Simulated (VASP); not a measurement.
ZrO2, 9 atoms in the cell. The cell holds a slab with vacuum, 9 atoms: a = 3.557 Å, b = 3.557 Å, c = 25.852 Å, α = 90.00°, β = 90.00°, γ = 120.00°. The cell was built by a generator and needn't be a form met in nature.

* Program: VASP 6.6.1
* Task: relaxation of the atoms
* Functional: LDA
* Potentials or basis: VASP PAW LDA potentials, release 64 (O, Zr_sv)
* Cutoff: 520 eV
* k mesh: 11 × 11 × 1
* Occupations: gaussian, width 0.05 eV
* Spin: no spin polarisation
* Dipole correction: yes
* Further INCAR settings: ALGO = Normal; EDIFF = 1e-06; IBRION = 2; EDIFFG = -0.02; NSW = 90

Potentials or basis: VASP PAW LDA potentials, release 64 (O, Zr_sv).

Command:

```sh
$ cat potpaw_LDA.64/O/POTCAR potpaw_LDA.64/Zr_sv/POTCAR > POTCAR
$ mpirun -np 2 vasp_std > vasp.out
```

Hardware: 2 MPI ranks on Intel(R) Xeon(R) 6975P-C (Granite Rapids) (shared host).

Task: How long does it take, and how much memory?

Result: It took 11 min on 2 MPI ranks on Intel(R) Xeon(R) 6975P-C (Granite Rapids) (shared host), peak memory 0.41 GiB a rank. Counts: scf iterations 92, k points 16, ion steps 10.
